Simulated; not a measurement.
**LaBi (NiAs-type structure)**

The computed numbers are results of PBE, scalar-relativistic (no spin polarisation) in a plane-wave PAW code at 420 eV, 8×8×4 k-mesh, Gaussian smearing of 0.05 eV. The datasets are the program's generated set soft_2.

```
CELL_PARAMETERS angstrom
4.65438 0.00000 0.00000
-2.32719 4.03081 0.00000
0.00000 0.00000 8.15764
ATOMIC_POSITIONS crystal
La 0.00000 0.00000 0.00000
La 0.00000 0.00000 0.50000
Bi 0.33333 0.66667 0.25000
Bi 0.66667 0.33333 0.75000
```

This is a trial structure: such lanthanide and actinide compounds mostly take the rock-salt structure.

Which orbitals carry the states at the Fermi level, and how many states are there?

Within 0.1 eV of it: La 5d 65 %, Bi 6p 23 %, La 4f 10 % (shares among the projected shells; no valence p shell of La is among them). The Fermi level sits on a steep edge: the density of states is 0.3, 0.3 and 0.8 states/eV per cell at −0.1, 0 and +0.1 eV.

Density of states (tetrahedra, averaged over 0.4 eV; states/eV per cell of 4 atoms; energy in eV from the Fermi level):

| E (eV) | DOS |
| --- | --- |
| -3.25 | 0.0 |
| -2.85 | 1.5 |
| -2.45 | 4.3 |
| -2.05 | 3.6 |
| -1.65 | 4.1 |
| -1.25 | 8.3 |
| -0.85 | 5.7 |
| -0.45 | 2.2 |
| -0.05 | 0.5 |
| 0.35 | 1.9 |
| 0.75 | 2.5 |
| 1.15 | 6.1 |
| 1.55 | 48.0 |
| 1.95 | 21.7 |
| 2.35 | 4.4 |
| 2.75 | 6.2 |
| 3.15 | 7.4 |
| 3.55 | 6.3 |

Formal charges La³⁺, Bi³⁻ balance and leave closed shells on every ion, yet the run finds no gap: the anions' valence bands overlap the cations' empty bands by 0.3 eV on the mesh. Semilocal functionals make gaps too small, by up to about 1 eV in such compounds, so the real crystal may have a narrow gap or be a semimetal.

Scalar-relativistic only: spin–orbit splittings of the heavy atoms' levels are missing.

Cost: the PBE single point behind this (4 atoms in its input) needed 39 s (wall time) on 2 threads of Arm Neoverse V1, with a peak memory of 0.76 GiB. Launch command: `dft run input.yaml --threads 2 --pin off --max-ram 2662MiB --backend cpu --events-out ev --progress --plain --runs-dir out`. The host was shared, so the time is rough. The program was a development build.
